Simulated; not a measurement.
## Structure search for Al2Pt

Level of theory: DFT PBE, scalar-relativistic, plane waves, PAW. All cells share a 420 eV cutoff and Γ-centred k meshes spaced at most about 0.3 Å⁻¹ (about 0.25 or finer for metals, 2π included). No spin polarisation.

The zero of energy is the elements' standard structures at the same level; no fitted shifts are applied.

These are static total energies at zero pressure. The comparison covers the computed candidates alone. For metals, differences of a few meV/atom aren't resolved. These runs have no spin–orbit coupling, which can matter for Pt.

Invented guesses and database cells were relaxed alike, and ends that match in structure were merged. ΔE counts from the first row. Coordination counts all near atoms (those within 1.25 times the shortest distance at each site; a plus sign parts nearer from farther groups; a slash parts the counts of unlike sites). The ends were matched against large subsets of the Crystallography Open Database and the Materials Project, so a missing match doesn't prove that a structure is unreported.

| # | reached from | type and space group | atoms | Å³/atom | coordination | ΔE (meV/atom) | gap on mesh (eV) | in databases |
| --- | --- | --- | --- | --- | --- | --- | --- | --- |
| 1 | a cell as deposited in COD | fluorite, Fm-3m (No. 225) | 3 | 17.5 | Al 4+6, Pt 8 | 0 | 0.00 | COD |
| 2 | CrSi2 type (I4/mmm) | I4/mmm (No. 139) | 3 | 15.3 | Al 10, Pt 10 | 172 | 0.00 | no match |
| 3 | Ta2B type (I4/mcm) | I4/mcm (No. 140) | 6 | 16.4 | Al 5+10, Pt 10 | 201 | 0.00 | no match |
| 4 | random cell | P4/mbm (No. 127) | 6 | 16.8 | Al 7+4, Pt 10 | 257 | 0.00 | no match |
| 5 | a relaxed cell, shaken at random and relaxed again | Amm2 (No. 38) | 6 | 16.2 | Al 10/11, Pt 11 | 262 | 0.00 | no match |
| 6 | random cell | P-62m (No. 189) | 6 | 15.4 | Al 12, Pt 12 | 342 | 0.00 | no match |
| 7 | YCd2 type (P-3m1) | P-3m1 (No. 164) | 3 | 15.7 | Al 11, Pt 8 | 437 | 0.00 | no match |
| 8 | random cell | P4mm (No. 99) | 3 | 16.8 | Al 1+8/4+8, Pt 5+4 | 440 | 0.00 | no match |
| 9 | TbCd2 type (P6/mmm) | P6/mmm (No. 191) | 3 | 15.7 | Al 11, Pt 14 | 664 | 0.00 | no match |

The lowest: Space group Fm-3m (No. 225), cubic, a = 5.946 Å. Al has 4 Pt at 2.57 Å and 6 Al at 2.97 Å; Pt has 8 Al at 2.57 Å. Its energy over the elements is −0.88 eV/atom. It is a structure that the Crystallography Open Database (COD) lists.

```xyz
3
Lattice="0.0000 2.9731 2.9731 2.9731 0.0000 2.9731 2.9731 2.9731 0.0000" Properties=species:S:1:pos:R:3 pbc="T T T"
Al    1.4866    1.4866    1.4866
Al    4.4597    4.4597    4.4597
Pt    0.0000    0.0000    0.0000
```

The second: Space group I4/mmm (No. 139), tetragonal, a = 3.413 Å, c = 7.903 Å. Al has 1 Al at 2.57 Å, 5 Pt at 2.67–2.73 Å and 4 Al at 2.78 Å; around Pt lie 10 Al at 2.67–2.73 Å and 4 Pt at 3.41 Å. Counting all near atoms, the first has Al 4+6, Pt 8 and the second has Al 10, Pt 10. Shaken at random and relaxed again, row 6 falls into row 5, 80 meV/atom lower, so it is a saddle point or a shallow minimum. Cells without such a test can be saddle points. Some candidate types were left out of the draw beforehand, so a known form may be missing.
